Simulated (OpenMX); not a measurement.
The system is VAs.

```
CELL_PARAMETERS angstrom
3.06811 0.00000 0.00000
0.00000 3.06811 0.00000
0.00000 0.00000 3.06811
ATOMIC_POSITIONS crystal
V 0.00000 0.00000 0.00000
As 0.50000 0.50000 0.50000
```

The cell was built by a generator and needn't be a form met in nature.

Base run:

- Program: OpenMX 3.8.5
- Functional: PBE
- Potentials or basis: OpenMX 2013 PBE set, V6.0-s3p2d2, As7.0-s3p2d2, grid cutoff 500 Ry
- k mesh: 7 × 7 × 7
- Occupations: fermi-dirac, width 0.05 eV
- Spin: collinear spin, ferromagnetic start
- Starting moments: [2.0, 0.0] μB
- Hubbard terms: V U = 0 eV

Its results: band gap on the k mesh none (metal or under the smearing width); net moment 0.00 μB per cell.

Problem. The run is repeated on the same cell with these changes: hubbard terms from V U = 0 eV to V U = 4 eV. What comes out?

Solution. Band gap on the k mesh none (metal or under the smearing width); net moment 2.84 μB per cell; site moments V +3.60; As -0.76 μB.

Caveats: the basis of atomic orbitals isn't converged, which shifts pressures, moduli and gaps; the U is typed as a test and isn't derived for this compound; U acts on the first radial function of the shell alone, so its value doesn't carry over to other programs (some runs).

Timing: of two timed runs behind this (PBE+U single point; inputs of 2 atoms), the shorter took 4.6 min of wall time and the longer 8.5 min, on one thread of Intel Xeon 6975P-C (Granite Rapids). Launch command: `openmx VAs.dat -nt 1 > VAs.std`. The hosts were shared, so the times are rough.
